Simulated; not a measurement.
## Si₃Ge₂: which arrangement of Si and Ge?

Computed with DFT PBE, scalar-relativistic, plane waves, PAW. All cells share a 420 eV cutoff and Γ-centred k meshes spaced about 0.3 Å⁻¹ or finer (0.25 for metals, 2π included). No spin polarisation.

These are static total energies at zero pressure. Each row is a relaxed arrangement of Si and Ge on shared sites of the diamond type. The column n gives the unlike atoms among the 4 nearest shared sites, averaged over those sites; energies count from the lowest row.

```json
{"row": "1", "space group": "R-3m (No. 166)", "source": "invented", "atoms": "10", "n (of 4)": "0.40", "V (Å³/atom)": "21.70", "gap on mesh (eV)": "0.29", "ΔE (meV/atom)": "4.7"}
{"row": "2", "space group": "Imma (No. 74)", "source": "invented", "atoms": "10", "n (of 4)": "0.80", "V (Å³/atom)": "21.67", "gap on mesh (eV)": "0.41", "ΔE (meV/atom)": "0.0"}
{"row": "3", "space group": "I4_1/amd (No. 141)", "source": "invented", "atoms": "10", "n (of 4)": "1.60", "V (Å³/atom)": "21.65", "gap on mesh (eV)": "0.51", "ΔE (meV/atom)": "?"}
{"row": "4", "space group": "Imma (No. 74)", "source": "invented", "atoms": "10", "n (of 4)": "1.60", "V (Å³/atom)": "21.65", "gap on mesh (eV)": "0.38", "ΔE (meV/atom)": "1.9"}
```

The cell of row 3:

```
Si Ge
1.0
    -1.97057    1.97057   13.94090
     1.97057   -1.97057   13.94090
     1.97057    1.97057  -13.94090
Si Ge
6 4
Cartesian
  0.0000 0.0000 22.2560
  0.0000 1.9706 6.9705
  0.0000 0.0000 5.6258
  0.0000 0.0000 0.0000
  0.0000 1.9706 12.5962
  0.0000 1.9706 1.3447
  1.9706 0.0000 9.7178
  0.0000 0.0000 11.1936
  0.0000 0.0000 16.6882
  1.9706 0.0000 4.2231
```

Q: Estimate the missing energy, and say where the row ranks.

A: 3.0 meV/atom, above row 4 and below row 1. The count n alone doesn't order these rows. Row 3: Si on a site of symmetry 2mm has 2 Si at 2.39 Å and 2 Ge at 2.42 Å; Si on a site of symmetry -4m2 has 4 Si at 2.39 Å; Ge is surrounded by 2 Si at 2.42 Å and 2 Ge at 2.46 Å.

Kohn–Sham gaps at this level usually fall short of measured ones. Only small cells were tried; in real samples the shared sites are often disordered. Some structure types and database cells were kept out of the candidates from the start, so a known form may be missing.

Cost: 8 of the runs behind this (PBE cell relaxation; inputs of 10 atoms) took 59 s to 14 min of wall time each (median 4.7 min), on one thread of Arm Neoverse V2. Launch command: `dft run input.yaml --threads 1 --pin off --max-ram 2560MiB --backend cpu --events-out ev --progress --plain --runs-dir out`. The hosts were shared, so the times are rough. The program was a development build.
